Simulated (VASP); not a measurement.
Ag (an interface model): single point with PBE

Crystal: Ag (an interface model).

```
CELL_PARAMETERS angstrom
2.93077 0.00000 0.00000
-1.46539 2.53812 0.00000
0.00000 0.00000 26.32263
ATOMIC_POSITIONS crystal
Ag 0.00000 0.00000 0.00000
Ag 0.33333 0.66667 0.09091
Ag 0.66667 0.33333 0.18182
Ag 0.00000 0.00000 0.27273
Ag 0.33333 0.66667 0.36364
Ag 0.66667 0.33333 0.45455
Ag 0.00000 0.00000 0.54545
Ag 0.33333 0.66667 0.63636
Ag 0.66667 0.33333 0.72727
Ag 0.00000 0.00000 0.81818
Ag 0.33333 0.66667 0.90909
```

The cell was built by a generator and needn't be a form met in nature.

```
Program             : VASP 6.6.1
Task                : single point
Functional          : PBE
Potentials or basis : VASP PAW PBE potentials, release 64 (Ag)
Cutoff              : 520 eV
k mesh              : 18 × 18 × 3
Occupations         : methfessel-paxton, width 0.1 eV
Spin                : no spin polarisation
```

```json
{
 "Pressure": "0.1 GPa",
 "Largest force": "0.016 eV/Å",
 "Band gap on the k mesh": "none (metal or under the smearing width)"
}
```

Forces on the atoms (eV/Å):
```
Ag   0.000  0.000  0.016
Ag   0.000  0.000  0.015
Ag   0.000  0.000  0.001
Ag   0.000  0.000 -0.002
Ag   0.000  0.000 -0.002
Ag   0.000  0.000  0.000
Ag   0.000  0.000  0.002
Ag   0.000  0.000  0.002
Ag   0.000  0.000 -0.001
Ag   0.000  0.000 -0.015
Ag   0.000  0.000 -0.016
```

Levels at points of the mesh, in eV from the Fermi level:
```
           k point  band 59  band 60  band 61  band 62  band 63  band 64  band 65  band 66
(0.00, 0.00, 0.00)    -3.01    -3.01    -2.97    -2.97    -2.57    -2.57    -0.70    -0.70
(0.50, 0.00, 0.00)     0.42     0.86     0.87     1.21     1.22     1.46     1.51     1.63
```

Wall time 4.5 min on 4 MPI ranks on Intel(R) Xeon(R) 6975P-C (Granite Rapids), on a shared host, peak memory 0.97 GiB a rank.
